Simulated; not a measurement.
Theory: DFT PBE, scalar-relativistic, plane waves, PAW. All cells share a 420 eV cutoff and Γ-centred k meshes spaced about 0.3 Å⁻¹ or finer (0.25 for metals, 2π included). Collinear spin where magnetic atoms keep a moment.

Temperature and zero-point effects are left out.

Compare these two cells of Ta4NiO11, each relaxed at this level.

A. (ferromagnetic moments up to 0.7 μB)

```
Ta Ni O
1.0
     3.83996    0.00000    0.00000
     0.00000    3.91596    0.00000
     0.00000    0.00000   13.43270
Ta Ni O
4 1 11
Cartesian
  0.0000 1.9580 11.3565
  0.0000 1.9580 2.0762
  0.0000 0.0000 8.6349
  0.0000 0.0000 4.7978
  0.0000 0.0000 0.0000
  0.0000 1.9580 0.0000
  0.0000 0.0000 10.8055
  1.9200 1.9580 11.2648
  0.0000 0.0000 2.6272
  1.9200 1.9580 2.1679
  0.0000 1.9580 9.1618
  0.0000 1.9580 4.2709
  0.0000 0.0000 6.7164
  1.9200 0.0000 8.6585
  1.9200 0.0000 4.7742
  1.9200 0.0000 0.0000
```

B. (ferromagnetic moments up to 1.5 μB)

```
Ta Ni O
1.0
     6.17146    0.00000    0.00000
    -3.08573    5.34464    0.00000
     0.00000    0.00000    6.21832
Ta Ni O
4 1 11
Direct
  0.02524 0.69171 0.00000
  0.30829 0.33353 0.00000
  0.66647 0.97476 0.00000
  0.66667 0.33333 0.50000
  0.00000 0.00000 0.50000
  0.91532 0.62663 0.30970
  0.91532 0.62663 0.69030
  0.37337 0.28869 0.69030
  0.37337 0.28869 0.30970
  0.33333 0.66667 0.00000
  0.71131 0.08468 0.30970
  0.71131 0.08468 0.69030
  0.00000 0.00000 0.00000
  0.39484 0.05192 0.00000
  0.65708 0.60516 0.00000
  0.94808 0.34292 0.00000
```

Task: Which form is favoured at zero pressure, and by what margin per atom?

Result: A is lower, by 151 meV/atom. A has space group Pmmm (No. 47), 12.6 Å³/atom and no gap on its mesh; B has space group P-6 (No. 174), 12.8 Å³/atom and a gap of 0.21 eV. Counting O atoms around Ni and Ta (those within 1.25 times the shortest such distance or 1.15 times the sum of covalent radii; a plus sign parts nearer from farther groups; the shortest distance is added where it is long for a bond; a slash parts the counts of unlike sites), A has Ta 6, Ni 4 and B has Ta 6/6+1, Ni 6 from 2.4 Å. In A, Ta on its first site has 5 O at 1.92–2.08 Å, 1 O at 2.19 Å and 2 Ni at 2.85 Å; Ni is surrounded by 4 O at 1.92–1.96 Å, 2 O at 2.63 Å and 4 Ta at 2.85 Å; O on a site of symmetry mmm has 2 Ni at 1.96 Å and 2 Ta at 2.08 Å; 7 more sites not described. In B, Ta on a site of symmetry m is surrounded by 6 O at 1.96–2.06 Å and 1 O at 2.25 Å; around Ni lie 6 O at 2.40 Å; O on a site of symmetry 1 has 2 Ta at 2.01–2.06 Å, 2 O at 2.37–2.46 Å and 1 Ni at 2.40 Å; 4 more sites not described. Both come from trial cells of a structure search, whose lowest cell (Cmmm, 14.1 Å³/atom) lies 159 meV/atom below the lower of the two.

These runs have no spin–orbit coupling, which can matter for Ta. Kohn–Sham gaps at this level usually fall short of measured ones. No Hubbard U is applied to the open shell of Ni. The magnetic state reached may not be the lowest. Small gaps are read on the mesh alone, and bands can cross between its points. In such compounds a missing gap is often an artefact of a semilocal functional without U, since the open shell pins the Fermi level. Cells relaxed within their symmetry can be saddle points. Some types were kept out of the candidates beforehand, so the set may lack a known form.

Timing: 3 of the runs behind this (PBE cell relaxation; inputs of 16 atoms) took 17 to 44 min of wall time each, on one thread of Intel Xeon Platinum 8375C (Ice Lake). Launch command: `dft run input.yaml --threads 1 --pin off --max-ram 2816MiB --backend cpu --events-out ev --progress --plain --runs-dir out`. The hosts were shared, and the program was a development build.
